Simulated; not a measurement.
Crystal: LaO, rock salt type, 2 atoms in the cell.

All numbers below come from an electronic-structure code, r²SCAN, all-electron LAPW, scalar-relativistic with a first-order correction to Dirac's equation for the inner shells La 4p, La 4d and those below them, point nucleus.

k-mesh 11×11×11 Γ-centred; Fermi–Dirac smearing of 0.1 eV; no spin polarisation; no spin–orbit coupling.

The fit to the energies gives V₀ = 17.077 Å³/atom (a₀ = 5.150 Å), B₀ = 133 GPa, B₀′ = 4.46.

(1) What pressure does the program print at V = 17.903 Å³/atom, and how far above the lowest computed point (V = 16.870 Å³/atom) does the energy lie?

Answers

(1) -5.65 GPa and 14.16 meV/atom. All points:

| V (Å³/atom) | a (Å) | E − E(min) (meV/atom) | P (GPa) |
| --- | --- | --- | --- |
| 15.837 | 5.0225 | 41.81 | 11.87 |
| 16.354 | 5.0765 | 12.71 | 6.35 |
| 16.870 | 5.1294 | 0.00 | 1.67 |
| 17.387 | 5.1812 | 1.20 | -2.30 |
| 17.903 | 5.2320 | 14.16 | -5.65 |

The k-mesh is modest, so these values aren't fully converged in k.
